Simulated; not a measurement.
# Defect states of Sb on the P site in GaP

Aim: see whether Sb on the P site in GaP puts levels into the gap, and how many-body corrections move them.

Method: LDA, HSE06 and G0W0 in a supercell, plane waves, PAW.

## Step 1: Set-up

The cell holds 32 atoms: 16 Ga, 1 Sb and 15 P. Its edges and angles: a = 9.441 Å, b = 9.441 Å, c = 9.441 Å, α = 109.5°, β = 109.5°, γ = 109.5°. It derives from GaP. Nearest the centre at fractional (0.000, 0.250, 0.000): Sb17 at 0.00 Å, Ga2 at 2.55 Å, Ga1 at 2.55 Å, Ga16 at 2.55 Å, Ga5 at 2.55 Å, P23 at 3.90 Å, P18 at 3.90 Å, P20 at 3.90 Å.

The structure was relaxed with LDA (ions only). The runs that relaxed it are not among those shown. Spin-orbit coupling is left out unless a step names it. The default PAW set here is soft_2. Its files were made with PBE.

## Step 2: The perfect supercell: LDA

This step: DFT, LDA, plane waves, PAW.

File input.yaml:

```yaml
crystal:
  lattice:
    - [-5.4505, 5.4505, -5.4505]
    - [5.4505, 5.4505, 5.4505]
    - [5.4505, -5.4505, -5.4505]
  atoms:
    - { symbol: Ga, position: [0.0, 0.0, 0.0] }
    - { symbol: Ga, position: [0.25, 0.5, 0.25] }
    - { symbol: Ga, position: [0.5, 0.0, 0.5] }
    - { symbol: Ga, position: [0.75, 0.5, 0.75] }
    - { symbol: Ga, position: [0.75, 0.25, 0.0] }
    - { symbol: Ga, position: [0.0, 0.75, 0.25] }
    - { symbol: Ga, position: [0.25, 0.25, 0.5] }
    - { symbol: Ga, position: [0.5, 0.75, 0.75] }
    - { symbol: Ga, position: [0.5, 0.5, 0.0] }
    - { symbol: Ga, position: [0.75, 0.0, 0.25] }
    - { symbol: Ga, position: [0.0, 0.5, 0.5] }
    - { symbol: Ga, position: [0.25, 0.0, 0.75] }
    - { symbol: Ga, position: [0.25, 0.75, 0.0] }
    - { symbol: Ga, position: [0.5, 0.25, 0.25] }
    - { symbol: Ga, position: [0.75, 0.75, 0.5] }
    - { symbol: Ga, position: [0.0, 0.25, 0.75] }
    - { symbol: P, position: [0.0, 0.25, 0.0] }
    - { symbol: P, position: [0.25, 0.75, 0.25] }
    - { symbol: P, position: [0.5, 0.25, 0.5] }
    - { symbol: P, position: [0.75, 0.75, 0.75] }
    - { symbol: P, position: [0.75, 0.5, 0.0] }
    - { symbol: P, position: [0.0, 0.0, 0.25] }
    - { symbol: P, position: [0.25, 0.5, 0.5] }
    - { symbol: P, position: [0.5, 0.0, 0.75] }
    - { symbol: P, position: [0.5, 0.75, 0.0] }
    - { symbol: P, position: [0.75, 0.25, 0.25] }
    - { symbol: P, position: [0.0, 0.75, 0.5] }
    - { symbol: P, position: [0.25, 0.25, 0.75] }
    - { symbol: P, position: [0.25, 0.0, 0.0] }
    - { symbol: P, position: [0.5, 0.5, 0.25] }
    - { symbol: P, position: [0.75, 0.0, 0.5] }
    - { symbol: P, position: [0.0, 0.5, 0.75] }
kpoints:
  mp_grid: { grid: [2, 2, 2] }
hamiltonian:
  xc: lda
scf:
  occupations: { method: fixed }
  n_extra_bands: 11
output:
  eigenvalues: true
```

On the command line:

```
$ dft run input.yaml --threads 3 --pin off --max-ram 92160MiB --backend cuda --events-out ev --progress --plain --runs-dir out --devices 1 --max-vram 13GiB
```

Numbers of over 12 decimals in the logs are rounded to 6 here.

Output:

```text
scf.n_extra_bands = 11 over 144 filled bands (N_el = 288.0): the run solves 155 bands
GPUs: using 1 of 1 available (devices: 1).
Engine: dft, x86_64-unknown-linux-gnu
Pseudopotentials: kind: paw
Pseudopotential: Ga, paw, valence charge 13, recommended cutoff 420 eV (normal), Ga.paw
Pseudopotential: P, paw, valence charge 5, recommended cutoff 420 eV (normal), P.paw
Functional definition: SPW92
  exchange = slater_x
  correlation = pw_c
[...]
E_core_change = 29.533302  (= ΣΔE_core)
  E_smearing   = -0.000000  (= −TS)
  E_closure    = -0.000000  (closes the sum)
  Σ components = -70940.033059   (vs F -70940.033059, Δ=0.00e0)
--- Band table (eV) ---
  k-point 0: bands = [... 140 lower, 5.6246, 6.8413, 6.8413, 6.8413, 8.3379, 8.3379, 8.3379, 8.4496, ... 7 higher]
  k-point 1: bands = [... 140 lower, 5.4649, 5.4649, 6.5680, 6.5680, 8.8812, 8.8812, 9.4316, 9.4316, ... 7 higher]
  k-point 2: bands = [... 140 lower, 5.7112, 5.7112, 5.7112, 5.7112, 8.3406, 8.3406, 8.3406, 8.3406, ... 7 higher]
[key lines of the parts left out:]
SCF converged after 7 iterations
Free energy (F): -70940.033059 eV
Fermi energy:    6.841279 eV
```

Wall time 4.3 s (1 × NVIDIA H100 80GB HBM3 (shared by 6 runs) with 3 threads of AMD EPYC 7R13 (Zen 3), shared host); peak memory 0.95 GiB.

This step gave:

```yaml
gap: 1.497 eV
valence_top_at: k = Γ
conduction_bottom_at: k = Γ
least_direct_gap: 1.497 eV
```

In a supercell the zone is folded, so edges from different points of the primitive zone can meet at one k.

## Step 3: The perfect supercell: G0W0

G0W0 replaces the xc potential by the self-energy, built once from these orbitals. Only a window of levels is corrected, while the sums run over the empty bands that the input names.

This step: G0W0 on LDA, plane waves, PAW.

Changes to input.yaml since step 2:

```diff
@@ -44,4 +44,6 @@
   occupations: { method: fixed }
-  n_extra_bands: 11
-output:
-  eigenvalues: true
+gw:
+  n_empty_bands: 1255
+  ecut_chi: 130.0
+  qp_bands: [v5, c5]
+  screening: { model: contour_deformation }
```

Output:

```text
GPUs: using 1 of 1 available (devices: 1).
[...]
GPU FFT provider: cuFFT
GPU libraries: cuBLAS 13.8.2, cuFFT 12.4.0, cuSOLVER 12.3.4
Crystal: 32 atoms, lattice volume = 647.693 Å³
Basis set: ecut = 420 eV, 12623 PW (Γ)
Bands: 176, of which v1, the nominal top of the filled ones, is band 144 counted from 1 (143 counted from 0)
Symmetry: 384 space group operations
[...]
k-points: 3 of 8
[...]
0   147      8.3379    -6.9440    -3.7590   -10.9946  0.7867     8.6307     8.6295  root
[...]
2   146      8.3406    -9.4645    -3.8702   -13.9168  0.7769     8.9278     8.9227  root
     2   147      8.3406    -9.4645    -3.8702   -13.9168  0.7769     8.9278     8.9227  root
     2   148      8.3406    -9.4645    -3.8702   -13.9168  0.7769     8.9278     8.9227  root
     2   149      8.8812    -7.6117    -3.8922   -11.9532  0.7796     9.3335     9.3304  root
[key lines of the parts left out:]
SCF converged after 7 iterations
Free energy (F): -70940.033059 eV
Fermi energy:    6.841277 eV
```

Wall time 52 s (1 × NVIDIA H100 80GB HBM3 (shared by 6 runs) with 3 threads); peak memory 4.4 GiB; 73 s of CPU time.

Numbers from this step:

```yaml
bands_summed: 1399
rpa_eps_infinity_on_this_mesh_eigenvalues: 12.50, 12.50, 12.50
plane_waves_in_the_screening_matrix: 2171
g0w0_gap_on_the_mesh: 2.049 eV
k_of_the_valence_top: 0, 0, 0
k_of_the_conduction_bottom: 0, 0, 0
starting_gap_on_the_mesh: 1.497 eV
least_direct_g0w0_gap_on_the_computed_points: 2.049 eV
```

The gap on the mesh goes from 1.50 eV to 2.05 eV, a correction of +0.55 eV. Between the two edge states, bare exchange in place of the xc potential would open the gap by 5.58 eV, and correlation takes back 5.02 eV.

## Step 4: The perfect supercell: HSE06

The screened hybrid is the usual rung above semilocal functionals: a quarter of exact exchange, cut off beyond a few ångström.

This step: DFT, HSE06, plane waves, PAW.

Changes to input.yaml since step 3:

```diff
@@ -41,9 +41,7 @@
 hamiltonian:
-  xc: lda
+  xc: hse06
 scf:
   occupations: { method: fixed }
-gw:
-  n_empty_bands: 1255
-  ecut_chi: 130.0
-  qp_bands: [v5, c5]
-  screening: { model: contour_deformation }
+  n_extra_bands: 7
+output:
+  eigenvalues: true
```

Output:

```text
[...]
GPUs: using 1 of 1 available (devices: 1).
[...]
davidson cushion auto → on  (no smearing: the cushion is to keep the highest requested band from converging to the state above it; pin scf.eigensolver.cushion to override)
[...]
GPU FFT provider: cuFFT
GPU libraries: cuBLAS 13.8.2, cuFFT 12.4.0, cuSOLVER 12.3.4
Crystal: 32 atoms, lattice volume = 647.693 Å³
Basis set: ecut = 420 eV, 12623 PW (Γ)
[...]
Free energy (F): -72649.740707 eV
Frozen-core exchange: fock
[...]
Internal energy: -72649.740707 eV  (E = F + TS)
E sigma→0 (E₀):  -72649.740707 eV
Fermi energy:    6.649344 eV
[...]
--- Band table (eV) ---
  k-point 0: bands = [... 140 lower, 5.3515, 6.6493, 6.6493, 6.6493, 8.9382, 8.9382, 8.9382, 9.2118, ... 3 higher]
  k-point 1: bands = [... 140 lower, 5.2263, 5.2263, 6.3605, 6.3605, 9.5627, 9.5627, 10.2205, 10.2205, ... 3 higher]
  k-point 2: bands = [... 140 lower, 5.4377, 5.4377, 5.4377, 5.4377, 9.1562, 9.1562, 9.1562, 9.1562, ... 3 higher]
```

Elapsed: 17 s, on 1 × NVIDIA H100 80GB HBM3 (shared by 6 runs) with 3 threads; peak memory 1.8 GiB.

This step gave:

```yaml
gap: 2.289 eV
valence_top_at: k = Γ
conduction_bottom_at: k = Γ
least_direct_gap: 2.289 eV
```

The gap stands +0.79 eV against LDA.

## Step 5: Is the closed shell lowest? The triplet at this geometry

This step: DFT, LDA, plane waves, PAW.

File input.yaml:

```yaml
crystal:
  lattice:
    - [-5.4505, 5.4505, -5.4505]
    - [5.4505, 5.4505, 5.4505]
    - [5.4505, -5.4505, -5.4505]
  atoms:
    - { symbol: Ga, position: [0.0, -0.0196085812, 0.0] }
    - { symbol: Ga, position: [0.2696085812, 0.5196085812, 0.2696085812] }
    - { symbol: Ga, position: [0.5014271068, 0.0032280536, 0.5014271068] }
    - { symbol: Ga, position: [0.7481990532, 0.4967719464, 0.7481990532] }
    - { symbol: Ga, position: [0.7303914188, 0.25, 0.0] }
    - { symbol: Ga, position: [0.0, 0.7485728932, 0.2518009468] }
    - { symbol: Ga, position: [0.2518009468, 0.25, 0.4985728932] }
    - { symbol: Ga, position: [0.5014271068, 0.7514271068, 0.7532280536] }
    - { symbol: Ga, position: [0.4985728932, 0.5018009468, 0.0] }
    - { symbol: Ga, position: [0.7481990532, -0.0018009468, 0.2467719464] }
    - { symbol: Ga, position: [0.0, 0.5018009468, 0.4985728932] }
    - { symbol: Ga, position: [0.2467719464, -0.0018009468, 0.7481990532] }
    - { symbol: Ga, position: [0.2518009468, 0.7485728932, 0.0] }
    - { symbol: Ga, position: [0.4985728932, 0.25, 0.2518009468] }
    - { symbol: Ga, position: [0.7532280536, 0.7514271068, 0.5014271068] }
    - { symbol: Ga, position: [0.0, 0.25, 0.7303914188] }
    - { symbol: Sb, position: [0.0, 0.25, 0.0] }
    - { symbol: P, position: [0.2530200134, 0.755652697, 0.2530200134] }
    - { symbol: P, position: [0.5, 0.25, 0.5] }
    - { symbol: P, position: [0.7473673164, 0.744347303, 0.7473673164] }
    - { symbol: P, position: [0.7469799866, 0.5026326836, 0.0] }
    - { symbol: P, position: [0.0, -0.0030200134, 0.2526326836] }
    - { symbol: P, position: [0.2530200134, 0.5030200134, 0.505652697] }
    - { symbol: P, position: [0.494347303, -0.0026326836, 0.7473673164] }
    - { symbol: P, position: [0.5, 0.75, 0.0] }
    - { symbol: P, position: [0.7469799866, 0.25, 0.2526326836] }
    - { symbol: P, position: [0.0, 0.75, 0.5] }
    - { symbol: P, position: [0.2526326836, 0.25, 0.7469799866] }
    - { symbol: P, position: [0.2526326836, -0.0030200134, 0.0] }
    - { symbol: P, position: [0.505652697, 0.5030200134, 0.2530200134] }
    - { symbol: P, position: [0.7473673164, -0.0026326836, 0.494347303] }
    - { symbol: P, position: [0.0, 0.5026326836, 0.7469799866] }
kpoints:
  mp_grid: { grid: [2, 2, 2] }
hamiltonian:
  xc: lda
scf:
  occupations: { method: fermi_dirac, width: 0.01 }
  n_extra_bands: 14
output:
  eigenvalues: true
magnetization:
  spin_polarized: true
  initial_magnetization: 2.0
  spin_locking: { lock_magnetization: hard }
```

Output:

```text
Warning: the band count 164 (scf.n_extra_bands) hosts the net moment |M| = 2.0000 μB (N_el = 298) but caps the reachable moment at 2·n_bands − N_el = 30.0000 μB, below the 182 bands that the automatic rule leaves for it — a moment growing past the seed, or the majority channel's smearing tail, pins there with fewer empty majority states than that count leaves; raise or omit scf.n_extra_bands unless the cap is intended
[...]
k-point 0 ↑: bands = [... 145 lower, 6.1433, 7.1706, 7.1706, 7.1706, 8.4157, 8.6235, 8.6235, 8.7494, ... 11 higher]
  k-point 1 ↑: bands = [... 145 lower, 5.8813, 6.0391, 6.7634, 6.9727, 9.0468, 9.1837, 9.5960, 9.5963, ... 11 higher]
  k-point 2 ↑: bands = [... 145 lower, 5.9300, 6.2614, 6.2614, 6.2614, 8.5551, 8.5551, 8.5551, 8.7738, ... 11 higher]
  k-point 2 ↓: bands = [... 145 lower, 5.9914, 6.3326, 6.3326, 6.3326, 8.6091, 8.6091, 8.6091, 8.8237, ... 11 higher]
[key lines of the parts left out:]
SCF converged after 10 iterations
Magnetization: 2.0000 μB (150.0000 up, 148.0000 down)
Free energy (F): -76547.567663 eV
Fermi energy:    7.890351 (↑ 8.754463, ↓ 7.026239) eV
```

Run time: 6 s. Hardware: 1 × NVIDIA H100 80GB HBM3 (shared by 6 runs) with 3 threads; peak memory 1 GiB; 7.3 s of CPU time.

## Step 6: The defect cell: LDA

Changes to input.yaml since step 5:

```diff
@@ -43,9 +43,17 @@
 scf:
-  occupations: { method: fermi_dirac, width: 0.01 }
-  n_extra_bands: 14
+  occupations: { method: fixed }
+  n_extra_bands: 11
 output:
   eigenvalues: true
-magnetization:
-  spin_polarized: true
-  initial_magnetization: 2.0
-  spin_locking: { lock_magnetization: hard }
+  band_densities:
+    - { bands: [v5, v5] }
+    - { bands: [v4, v4] }
+    - { bands: [v3, v3] }
+    - { bands: [v2, v2] }
+    - { bands: [v1, v1] }
+    - { bands: [c1, c1] }
+    - { bands: [c2, c2] }
+    - { bands: [c3, c3] }
+    - { bands: [c4, c4] }
+    - { bands: [c5, c5] }
+  volumetric_format: npy
```

Output:

```text
[...]
GPUs: using 1 of 1 available (devices: 1).
[...]
GPU FFT provider: cuFFT
GPU libraries: cuBLAS 13.8.2, cuFFT 12.4.0, cuSOLVER 12.3.4
Crystal: 32 atoms, lattice volume = 647.693 Å³
Basis set: ecut = 420 eV, 12623 PW (Γ)
Bands: 160, of which v1, the nominal top of the filled ones, is band 149 counted from 1 (148 counted from 0)
Symmetry: 24 space group operations
[...]
k-points: 3 of 8
[...]
GPU buffer pool allocated for 262144 grid points (all kernels)
[...]
SCF iter   1: F=—  HF=-76549.137677 eV  |F-HF|=—  |Δ(HF+E_count)|=         —  Δρ=6.71e-3  dr2=2.50e-1  ethr=1.77e-3  ⟨swp⟩=6.0  Hψ=1727  notcnv=0  defer=21
[...]
SCF iter   7: F=-76549.056910 eV  HF=-76549.056910 eV  |F-HF|=4.07e-8  |Δ(HF+E_count)|=   3.39e-7  Δρ=3.13e-6  dr2=7.01e-8  ethr=3.36e-11  ⟨swp⟩=12.0  Hψ=2536  notcnv=0
SCF 1 converged in 7 iterations: F = -76549.056910 eV  dr2 = 7.01e-8
[...]
SCF converged after 7 iterations
Free energy (F): -76549.056910 eV
[...]
Internal energy: -76549.056910 eV  (E = F + TS)
E sigma→0 (E₀):  -76549.056910 eV
Fermi energy:    7.252558 eV
[...]
--- Band table (eV) ---
  k-point 0: bands = [... 145 lower, 6.2286, 7.2526, 7.2526, 7.2526, 8.4417, 8.6572, 8.6572, 8.7851, ... 7 higher]
  k-point 1: bands = [... 145 lower, 5.9947, 6.1633, 6.8101, 7.0652, 9.0704, 9.2279, 9.6265, 9.6353, ... 7 higher]
  k-point 2: bands = [... 145 lower, 5.9854, 6.3786, 6.3786, 6.3786, 8.5892, 8.5892, 8.5892, 8.8156, ... 7 higher]
--- Band densities, each state counted as filled ---
  window                                       electrons  max residual (eV)  cut levels
  bands: [v5, v5]                               2.000000             1.2e-5           2
  bands: [v4, v4]                               2.000000             1.3e-5           2
  bands: [v3, v3]                               2.000000             1.6e-5           2
  bands: [v2, v2]                               2.000000             1.6e-5           2
  bands: [v1, v1]                               2.000000             1.6e-5           2
  bands: [c1, c1]                               2.000000             1.7e-6           1
  bands: [c2, c2]                               2.000000             2.0e-6           2
  bands: [c3, c3]                               2.000000             2.0e-6           2
  bands: [c4, c4]                               2.000000             1.7e-6           1
  bands: [c5, c5]                               2.000000             1.4e-6           2
```

It took 5 s on 1 × NVIDIA H100 80GB HBM3 (shared by 6 runs) with 3 threads; peak memory 1.2 GiB.

The column dr2 measures how far the density is from self-consistency, as an energy; F and HF (Harris–Foulkes) agree once it is small.

This step gave:

```yaml
highest_filled_to_lowest_empty_level: 1.189 eV
highest_filled_level_at: k = Γ
lowest_empty_level_at: k = Γ
least_direct_gap: 1.189 eV
```

Levels on the run's own zero; densities are means over the k mesh. Frontier bands, by row:

```csv
band,lowest (eV),highest (eV),share of its density within 3 A of the centre,share of the cell's volume,participation ratio
v5,5.738,6.229,0.1683,0.1746,0.4768
v4,5.985,6.229,0.3482,0.1746,0.3194
v3,6.163,7.253,0.3991,0.1746,0.2461
v2,6.379,7.253,0.1063,0.1746,0.3916
v1,6.379,7.253,0.2458,0.1746,0.3417
c1,8.442,9.07,0.0633,0.1746,0.763
c2,8.589,9.228,0.2025,0.1746,0.8442
c3,8.589,9.627,0.0648,0.1746,0.6272
c4,8.785,9.635,0.123,0.1746,0.6336
c5,8.785,9.696,0.0805,0.1746,0.6046
```

Band density in the ac plane at fractional y = 0.250, through the centre, with atoms of Ga and Sb and P within 0.45 Å of it.

Ten steps, logarithmic in the rise over the least value, from '0' (0.00 × 1e-2 Å⁻³) to '9' (1.91 × 1e-2 Å⁻³), each cell a mean:
```
65553211111002456566677656
56654444433102456666666655
77666666654113456666555566
77777888764213455554333567
66789998875212334432123567
65799976875212222110024666
86789868974211111000145667
56777899863233332100246765
66667888643456554211346666
54456776445788765311345555
33335555467997776421234444
11245588578984786421223322
01355576678868986411111100
02355555667789975212222210
12344444445788763345555431
01333211134676544678776531
01221000024555447898787641
01221000024678668995798641
22221100024566578877998632
34432111135555567789997543
55543222245554456789987544
55554322234432345778876665
54554321122211245665677665
86554210001001355578567757
```
Columns run along a (9.4 Å), rows up along c (9.4 Å). Atoms in or near the plane, at fractional coordinates: Ga at (0.73, 0.00), Ga at (0.25, 0.50), Ga at (0.50, 0.25), Ga at (0.00, 0.73), Sb at (0.00, 0.00), P at (0.50, 0.50), P at (0.75, 0.25), P at (0.25, 0.75).

Band density in the ac plane at fractional y = 0.250, through the centre, with atoms of Ga and Sb and P within 0.45 Å of it.

Ten steps, logarithmic in the rise over the least value, from '0' (0.000 Å⁻³) to '9' (0.054 Å⁻³), each cell a mean:
```
87875311110001245556689878
78864211111001245435678877
98753123321001233224567889
98642454432100122102456789
76535664443100010001235677
65457743554210000000123565
74567636654211111110001346
55565457654222222210001235
65443466654223444321012456
43212456543235554321012345
21002343432125665310011233
00001333222312454210000111
00001243134551232211000000
00112222245653223322211000
11122222345542234444432110
11112211233322345566433211
11111111122212356676444311
11111110122243356663454211
33333211122233445445664212
55655321122212223467652234
77776421122110013566533566
88886421111100024554456788
77786421111000135544578887
98776421110000245667589978
```
Columns run along a (9.4 Å), rows up along c (9.4 Å). Atoms in or near the plane, at fractional coordinates: Ga at (0.73, 0.00), Ga at (0.25, 0.50), Ga at (0.50, 0.25), Ga at (0.00, 0.73), Sb at (0.00, 0.00), P at (0.50, 0.50), P at (0.75, 0.25), P at (0.25, 0.75).

The triplet lies +1.49 eV from this closed shell.

(Continued in part 2 of 2.)

[Paths, hosts, dates, memory and timing lines, banners, echoed tables and standing remarks are left out of the program output.]

[Logs are printed without paths, hosts, clocks, repeated set-up lines and the standing remarks that a program may print on its own settings, such as how far it seeks lower states.]

[Runs of the session that timed out or met a known fault of the program may be left out.]

[Cells called generated may have been cut or substituted from an entry of the Crystallography Open Database or the Materials Project.]

[Hosts, paths, dates, database ids (printed as entryN), source tags and the programs' standing remarks are cut or masked in the printed files.]
